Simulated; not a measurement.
BeF₂ (I-42d) at 2 levels of theory

One geometry, relaxed with PBE; plane waves with PAW potentials, scalar-relativistic. No spin polarisation. Gaps are the least over mesh and band path; pressure is positive in compression.

```
CELL_PARAMETERS angstrom
-2.40018 2.40018 3.56572
2.40018 -2.40018 3.56572
2.40018 2.40018 -3.56572
ATOMIC_POSITIONS crystal
Be 0.00000 0.00000 0.00000
Be 0.75000 0.25000 0.50000
F 0.77993 0.12500 0.15493
F 0.37500 0.22007 0.34507
F 0.97007 0.62500 0.84507
F 0.87500 0.02993 0.65493
```

| level | cutoff (eV) | k mesh | gap (eV) | pressure (GPa) |
| --- | --- | --- | --- | --- |
| PBE | 420 | 8×8×8 | 8.19 | 0.0 |

Task: What comes out on the same cell with r2SCAN?

Result:
| level | cutoff (eV) | k mesh | gap (eV) | pressure (GPa) |
| --- | --- | --- | --- | --- |
| r2SCAN | 500 | 8×8×8 | 9.01 | -2.6 |

The structure comes from a generated guess; another structure or a mixture of phases may lie lower.

Wall time of the runs with 6 atoms in the input, where recorded: PBE cell relaxation, 62 s; PBE single point, 1.9 min; r2SCAN single point, 2.6 min. They ran on one thread of Arm Neoverse V1. Each time covers all that its run computed. The hosts were shared, so the times are rough. The program was a development build.
